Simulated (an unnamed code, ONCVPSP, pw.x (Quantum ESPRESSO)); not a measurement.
hafnium (Hf): does the ONCV potential hold in the solid?

Hf (Z = 72), optimised norm-conserving Vanderbilt (ONCV), made with ONCVPSP 4.0.1.1 (patched build) (PBE, scalar-relativistic). Core [Kr] 4d10 4f14, reference 5s2 5p6 5d2 6s2. Waves: 5s+6s: rc 2.10 bohr, ncon 4, nbas 7, qcut 5.1 1/bohr, 2 projectors; 5p: rc 1.60 bohr, ncon 4, nbas 9, qcut 10.1 1/bohr, 2 projectors, debl 3.5 Ha; 5d: rc 3.05 bohr, ncon 5, nbas 10, qcut 4.2 1/bohr, 2 projectors, debl 0.9 Ha. Local part: polynomial inside 1.30 bohr (lpopt 5, dvloc0 0 Ha). Core correction: polynomial model core, fcfact 0.7.

Atomic tests: cutoffs needed: 29 Ha and 35 Ha (the cutoffs (Ha) at which the residual kinetic energy of the hardest occupied pseudo-wave falls to 1 and 0.1 mHa per electron); ghost test: no bound ghost flagged; GHOST(+) flagged for s at 87.4 eV, d at 242.5 eV; configuration tests: 1 of 4 tests not solved or not reliable.

Crystal test: fcc Hf in pw.x 7.5, no spin, 13³ k-points, Fermi–Dirac smearing 0.01 Ry, cutoffs 85/340 Ry. The reference is all-electron LAPW (unnamed code) with the same functional, mesh and smearing; V0 and B0 come from Birch–Murnaghan fits to the pressures at five volumes. Errors are pseudo minus all-electron; Δ is the rms difference of the E(V) curves that follow from these fits, minima aligned, over ±6 % about the mean V0. Mesh and smearing are coarse, so the numbers serve the comparison and aren't converged zero-temperature values; the lattice is a test structure that the element need not adopt.

All-electron: a0 = 4.490 Å (V0 = 22.63 Å³/atom), B0 = 101.6 GPa.

Q: How far does the potential miss the all-electron equation of state?

A: mean pressure error (GPa): -1.24; a0 (Å): 4.471; a0 error (%): -0.42; B0 error (%): -2.5; Δ (meV/atom): 6.3. Atomic configuration tests: 1 of 4 tests not solved or not reliable.

| V (Å³/atom) | P all-electron (GPa) | P pseudo (GPa) |
| --- | --- | --- |
| 21.547 | 5.40 | 3.81 |
| 22.114 | 2.43 | 1.04 |
| 22.681 | -0.23 | -1.45 |
| 23.248 | -2.62 | -3.69 |
| 23.815 | -4.76 | -5.71 |

Q: At the middle volume, how do free energy and pressure move when the wave cutoff is lowered (ecutrho kept at four times it)?

A:

```csv
cutoff (Ry),shift of F (meV/atom),shift of P (GPa)
38,+2736.4,-54.83
51,+503.8,-18.08
68,+28.8,-1.69
```

The run at the middle volume (84 k-points, 7 iterations) took about 22 s on one core of a shared host (Neoverse-V2, 48 threads, 185 GiB, load 18).
